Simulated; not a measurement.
# NiTe: the cost of one run

Method: DFT PBE+U (U_eff = 5 eV on Ni d), plane waves, PAW.

**1. Starting point**

Symmetry: Pm-3m, No. 221, cubic system. Conventional cell: a = 3.427 Å, b = 3.427 Å, c = 3.427 Å, α = 90.00°, β = 90.00°, γ = 90.00°. Ni (site symmetry m-3m) has 8 Te at 2.97 Å in its first shell of neighbours. Te (site symmetry m-3m) has 8 Ni at 2.97 Å in its first shell of neighbours.

Coordinates:

```cif
data_structure
_symmetry_space_group_name_H-M 'P 1'
_symmetry_Int_Tables_number 1
_cell_length_a 3.4274
_cell_length_b 3.4274
_cell_length_c 3.4274
_cell_angle_alpha 90.000
_cell_angle_beta 90.000
_cell_angle_gamma 90.000
_cell_volume 40.26
loop_
_atom_site_label
_atom_site_type_symbol
_atom_site_fract_x
_atom_site_fract_y
_atom_site_fract_z
_atom_site_occupancy
Ni1 Ni 0.00000 0.00000 0.00000 1
Te1 Te 0.50000 0.50000 0.50000 1
```

Magnetic order typed: ferromagnetic.

An earlier series on this cell reached its lowest free state from «random orbitals: fully mixed, first filling», perhaps among other starts.

**2. Random orbitals: single harmonics, second filling**

input.yaml

```yaml
crystal:
  lattice:
    - [3.42736842, 0.0, 0.0]
    - [0.0, 3.42736842, 0.0]
    - [0.0, 0.0, 3.42736842]
  atoms:
    - { symbol: Ni, position: [0.0, 0.0, 0.0], spin: 0.3 }
    - { symbol: Te, position: [0.5, 0.5, 0.5] }
basis:
  ecutwfc: 420
  ecutrho_ratio: 4
kpoints:
  mp_grid: { grid: [6, 6, 6] }
hamiltonian:
  xc: pbe
  hubbard:
    sites:
      - { site: 0, l: d, u_eff: 5.0, starting_ns: [{ spin: up, occupation_matrix: s0up }, { spin: down, occupation_matrix: s0down }] }
    occupation_matrices:
      s0up:
        matrix:
          - [0.97, 0.0, 0.0, 0.0, 0.0]
          - [0.0, 0.97, 0.0, 0.0, 0.0]
          - [0.0, 0.0, 0.97, 0.0, 0.0]
          - [0.0, 0.0, 0.0, 0.02, 0.0]
          - [0.0, 0.0, 0.0, 0.0, 0.97]
      s0down:
        matrix:
          - [0.97, 0.0, 0.0, 0.0, 0.0]
          - [0.0, 0.97, 0.0, 0.0, 0.0]
          - [0.0, 0.0, 0.02, 0.0, 0.0]
          - [0.0, 0.0, 0.0, 0.97, 0.0]
          - [0.0, 0.0, 0.0, 0.0, 0.97]
    ns_hold: { iters: 12 }
scf:
  occupations: { method: gaussian, width: 0.05 }
  lower_state_search: "off"
  max_iter: 150
output:
  forces: true
  stress: true
  eigenvalues: true
  populations: true
  hubbard: { sites: [{ site: 0, l: d }] }
magnetization:
  spin_polarized: true
```

The typed matrices put 0.97 on the chosen orbitals and 0.02 on the others, and are held for 12 cycles.

Started as:

```console
$ dft run input.yaml --threads 2 --pin off --max-ram 3072MiB --backend cpu --events-out ev --progress --plain --runs-dir out
```

Q: Estimate wall time and peak memory on 2 threads of Arm Neoverse N1, shared host.

About 38 s, with a peak of 0.42 GiB.
